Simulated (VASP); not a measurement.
# In (Fd-3m) in VASP: single point with PBE

Aim: the single point of In with PBE.

Everything below comes from runs of VASP 6.6.1. Logs are shortened: lines on timing, memory, paths and dates and some standing lists are left out, and cuts for length are marked.

## Step 1: The structure

It takes space group Fd-3m (No. 227, cubic). Conventional cell: a = 6.730 Å, b = 6.730 Å, c = 6.730 Å, α = 90.00°, β = 90.00°, γ = 90.00°. In (site symmetry -43m) is surrounded by 4 In at 2.91 Å.

This isn't the form of In at room conditions, which is tetragonal.

## Step 2: Single point, PBE

File INCAR:

```
PREC     = Accurate       # precision mode
ENCUT    = 520            # plane-wave cutoff, eV
EDIFF    = 1E-7           # SCF threshold, eV
ISMEAR   = -1             # smearing method
SIGMA    = 0.05           # smearing width, eV
LREAL    = False          # projectors in reciprocal space
LASPH    = True           # aspherical terms in the spheres
NELM     = 100            # most SCF steps
ALGO     = Fast           # electronic algorithm
ISIF     = 2              # what is computed and relaxed
LWAVE    = False          # write WAVECAR
LCHARG   = False          # write CHGCAR
GGA      = PE             # functional
NBANDS   = 20             # bands
```

File KPOINTS:

```
Automatic mesh
0
Gamma
  9 9 9
```

File POSCAR:

```
In
1.0
    0.0000000000      3.3647733987      3.3647733987
    3.3647733987      0.0000000000      3.3647733987
    3.3647733987      3.3647733987      0.0000000000
In
2
Direct
    0.0000000000      0.0000000000      0.0000000000
    0.2500000000      0.2500000000      0.2500000000
```

Potentials or basis: VASP PAW PBE potentials, release 64 (In_d).

Started as:

```bash
$ cat potpaw_PBE.64/In_d/POTCAR > POTCAR
$ mpirun -np 1 vasp_std > vasp.out
```

OUTCAR:

```text
PREC = Accurate
   ENCUT = 520
   EDIFF = 1E-7
   ISMEAR = -1
   LREAL = False
   LASPH = True
   NELM = 100
   ISIF = 2
   GGA = PE

 ion  position               nearest neighbor table
   1  0.000  0.000  0.000-   2 2.91   2 2.91   2 2.91   2 2.91
   2  0.250  0.250  0.250-   1 2.91   1 2.91   1 2.91   1 2.91

  LATTYP: Found a face centered cubic cell.
 ALAT       =     6.7295467974

  Lattice vectors:

 A1 = (   0.0000000000,   3.3647733987,   3.3647733987)
 A2 = (   3.3647733987,   0.0000000000,   3.3647733987)
 A3 = (   3.3647733987,   3.3647733987,   0.0000000000)

Analysis of symmetry for initial positions (statically):
=====================================================================
 Subroutine PRICEL returns:
 Original cell was already a primitive cell.

 Routine SETGRP: Setting up the symmetry group for a
 face centered cubic supercell.

 Subroutine GETGRP returns: Found 48 space group operations
 (whereof 24 operations were pure point group operations)
 out of a pool of 48 trial point group operations.

The static configuration has the point symmetry T_d .
 The point group associated with its full space group is O_h .

Analysis of symmetry for dynamics (positions and initial velocities):
=====================================================================
 Subroutine PRICEL returns:
 Original cell was already a primitive cell.

 Routine SETGRP: Setting up the symmetry group for a
 face centered cubic supercell.

 Subroutine GETGRP returns: Found 48 space group operations
 (whereof 24 operations were pure point group operations)
 out of a pool of 48 trial point group operations.

The dynamic configuration has the point symmetry T_d .
 The point group associated with its full space group is O_h .

 Subroutine INISYM returns: Found 48 space group operations
 (whereof 24 operations are pure point group operations),
 and found     1 'primitive' translations

----------------------------------------------------------------------------------------

                                     Primitive cell

  volume of cell :      76.1899

  direct lattice vectors                    reciprocal lattice vectors
     0.000000000  3.364773399  3.364773399    -0.148598417  0.148598417  0.148598417
     3.364773399  0.000000000  3.364773399     0.148598417 -0.148598417  0.148598417
[... 81 lines left out ...]
   LSORBIT =      F    spin-orbit coupling
   LASPH  =      T    aspherical Exc in radial PAW
   ENCUT  =  520.0 eV  38.22 Ry    6.18 a.u.   8.85  8.85  8.85*2*pi/ulx,y,z
   NELM   =    100;   NELMIN=  2; NELMDL= -5     # of ELM steps
   EDIFF  = 0.1E-06   stopping-criterion for ELM
   LREAL  =      F    real-space projection
   EDIFFG = 0.1E-05   stopping-criterion for IOM
   NSW    =      0    number of steps for IOM
   IBRION =     -1    ionic relax: 0-MD 1-quasi-New 2-CG
   NFREE  =      0    steps in history (QN), initial steepest desc. (CG)
   ISIF   =      2    stress and relaxation
   ISYM   =      2    0-nonsym 1-usesym 2-fastsym
   POTIM  = 0.5000    time-step for ionic-motion
   TEBEG  =    0.0;   TEEND  =   0.0 temperature during run
   PSTRESS=    0.0 pullay stress
   NELECT =      26.0000    total number of electrons
   NUPDOWN=      -1.0000    fix difference up-down
   EMIN   =  10.00;   EMAX   =-10.00  energy-range for DOS
   EFERMI =   0.00;   METHOD = LEGACY
   ISMEAR =    -1;   SIGMA  =   0.05  broadening in eV -4-tet -1-fermi 0-gaus
   EFERMI_NEDOS =   21; number of points for ismear=-14 and -15
   IALGO  =     68    algorithm
   IMIX   =      4    mixing-type and parameters
     AMIX     =   0.40;   BMIX     =  1.00
     AMIX_MAG =   1.60;   BMIX_MAG =  1.00
  volume/ion in A,a.u.               =      38.09       257.08
  Fermi-wavevector in a.u.,A,eV,Ry     =   1.144020  2.161884 17.807044  1.308781
  Thomas-Fermi vector in A             =   2.280713
   LORBIT       =      0    0 simple, 1 ext, 2 COOP (PROOUT), +10 PAW based schemes
   GGA     = PE    functional components
   LHFCALC =     F    Hartree Fock is set to
   AEXX    =    0.0000 exact exchange contribution
   IVDW    =     0    specifies the selected vdW correction
   LEPSILON=     F    determine dielectric tensor
   LRPA    =     F    only Hartree local field effects (RPA)
 non-spin polarized calculation
 RMM-DIIS sequential band-by-band and
  energy-cutoff  :      520.00
  volume of cell :       76.19
 maximum number of plane-waves:      2085
   NGX = 17   NGY = 17   NGZ = 17

 number of electron      26.0000000 magnetization

 Free energy of the ion-electron system (eV)
  ---------------------------------------------------
  ext. energy  EPLUGINS =         0.00000000
  ---------------------------------------------------
  free energy    TOTEN  =        -4.44857450 eV

  energy without entropy =       -4.43220892  energy(sigma->0) =       -4.44039171

 E-fermi :   3.6260     XC(G=0):  -8.2871

 val. band max:        3.6076453489   @ k =   0.3333   0.3333   0.0000
 cond. band min:       3.6424184297   @ k =  -0.4444   0.1111   0.0000
 fundamental gap:      0.0347730809
 Fermi energy:         3.6259957991

 k-point     1 :       0.0000    0.0000    0.0000
  band No.  band energies     occupation
      1     -11.0005      2.00000
      2     -11.0005      2.00000
      3     -11.0005      2.00000
      4     -10.9392      2.00000
      5     -10.9392      2.00000
      6     -10.5536      2.00000
[... 541 lines left out ...]
     19      13.5215      0.00000
     20      14.7389      0.00000

 [... further k-points ...]

------------------------ aborting loop because EDIFF is reached ----------------------------------------

  FORCE on cell =-STRESS in cart. coord.  units (eV):
  Direction    XX          YY          ZZ          XY          YZ          ZX
  --------------------------------------------------------------------------------------
  -------------------------------------------------------------------------------------
  Total       -0.0278050     -0.0278050     -0.0278050      0.0000000      0.0000000      0.0000000
  in kB       -0.5847048     -0.5847048     -0.5847048      0.0000000      0.0000000      0.0000000
  external PRESSURE =      -0.5847048 kB  Pullay stress =       0.0000000 kB

 VOLUME and BASIS-vectors are now :
 -----------------------------------------------------------------------------
  energy-cutoff  :      520.00
  volume of cell :       76.19
      direct lattice vectors                 reciprocal lattice vectors
     0.000000000  3.364773399  3.364773399    -0.148598417  0.148598417  0.148598417
     3.364773399  0.000000000  3.364773399     0.148598417 -0.148598417  0.148598417
     3.364773399  3.364773399  0.000000000     0.148598417  0.148598417 -0.148598417

 POSITION                                       TOTAL-FORCE (eV/Angst)
 -----------------------------------------------------------------------------------
      0.00000      0.00000      0.00000        -0.000000      0.000000      0.000000
      1.68239      1.68239      1.68239         0.000000     -0.000000     -0.000000
 -----------------------------------------------------------------------------------
    total drift:                                0.000000      0.000000      0.000000

  FREE ENERGIE OF THE ION-ELECTRON SYSTEM (eV)
  ---------------------------------------------------
  free  energy   TOTEN  =        -4.4485744978 eV

  energy  without entropy=       -4.4322089153  energy(sigma->0) =       -4.44039171
```

OSZICAR:

```text
N       E                     dE             d eps       ncg     rms          rms(c)
DAV:   1     0.212629419404E+03    0.21263E+03   -0.12639E+04  1400   0.154E+03
DAV:   2     0.123658244786E+02   -0.20026E+03   -0.19694E+03  1408   0.366E+02
DAV:   3    -0.388057732391E+01   -0.16246E+02   -0.16183E+02  1640   0.120E+02
DAV:   4    -0.442926461177E+01   -0.54869E+00   -0.54845E+00  1632   0.254E+01
DAV:   5    -0.446906897854E+01   -0.39804E-01   -0.39803E-01  2172   0.551E+00    0.315E+00
RMM:   6    -0.444748695990E+01    0.21582E-01   -0.60007E-02  1623   0.337E+00    0.171E+00
RMM:   7    -0.444749873803E+01   -0.11778E-04   -0.25585E-02  1563   0.196E+00    0.293E-01
RMM:   8    -0.444815177617E+01   -0.65304E-03   -0.47881E-03  1757   0.843E-01    0.924E-02
RMM:   9    -0.444852949663E+01   -0.37772E-03   -0.24299E-03  2170   0.400E-01    0.984E-02
RMM:  10    -0.444856592743E+01   -0.36431E-04   -0.34121E-04  2337   0.143E-01    0.642E-02
RMM:  11    -0.444857451014E+01   -0.85827E-05   -0.67240E-05  2305   0.518E-02    0.298E-02
RMM:  12    -0.444857400102E+01    0.50912E-06   -0.15371E-05  2070   0.347E-02    0.118E-02
RMM:  13    -0.444857424090E+01   -0.23987E-06   -0.65659E-06  2138   0.201E-02    0.124E-03
RMM:  14    -0.444857450021E+01   -0.25931E-06   -0.20803E-06  2076   0.958E-03    0.202E-03
RMM:  15    -0.444857449779E+01    0.24279E-08   -0.34603E-07   985   0.522E-03
   1 F= -.44485745E+01 E0= -.44403917E+01  d E =-.163656E-01
```

stdout:

```text
POSCAR found type information on POSCAR In
 POSCAR found :  1 types and       2 ions
 scaLAPACK will be used
 LDA part: xc-table for (Slater+PW92), standard interpolation
 POSCAR, INCAR and KPOINTS ok, starting setup
 FFT: planning ... GRIDC
 FFT: planning ... GRID_SOFT
 FFT: planning ... GRID
 WAVECAR not read
 entering main loop
```

Run time: 23 s. Hardware: 1 thread of Intel Xeon 6975P-C (Granite Rapids), shared host; peak memory 0.22 GiB.

Results:

- Free energy: -4.4486 eV
- Pressure: -0.1 GPa
- Band gap on the k mesh: none (metal or under the smearing width)
